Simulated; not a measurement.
Level of theory: DFT PBE, scalar-relativistic, plane waves, PAW. Cutoff 420 eV, Γ-centred 16×16×16 mesh (2-atom cell), Gaussian smearing of 0.10 eV, no spin polarisation.

Formation energies are uncorrected and refer to the elements' standard structures at the same level.

Q: Find a candidate cubic metal with formula LuAs, with a formation energy near −0.92 eV/atom and a density near 9.58 g/cm³, in a cell of 2 atoms.

A: LuAs, space group Pm-3m (No. 221). Lu is surrounded by 8 As at 3.04 Å and 6 Lu at 3.51 Å; As has 8 Lu at 3.04 Å and 6 As at 3.51 Å.

```xyz
2
Lattice="3.5118 0.0000 0.0000 0.0000 3.5118 0.0000 0.0000 0.0000 3.5118" Properties=species:S:1:pos:R:3 pbc="T T T"
Lu    1.7559    1.7559    1.7559
As    0.0000    0.0000    0.0000
```

* Volume per atom: 21.66 Å³
* Density: 9.58 g/cm³
* Formation energy: −0.92 eV/atom
* Gap on the 16×16×16 mesh of the 2-atom cell: 0 eV (a metal)

It was reached by relaxing an invented guess, and it needn't be the stable form of this composition. Other answers may fit too; this one was computed.

The reference form of As is held partly by dispersion forces, which this level lacks. Symmetry constrained the relaxation, so the result can be a saddle point.

Wall time of the runs with 2 atoms in the input, where recorded: PBE single point, 1.3 s; PBE cell relaxation (3 runs), 6.9 to 28 s each. They ran on one thread of Intel Xeon Platinum 8375C (Ice Lake). The times give a sense of scale, and aren't a controlled comparison. The hosts were shared, and the program was a development build.
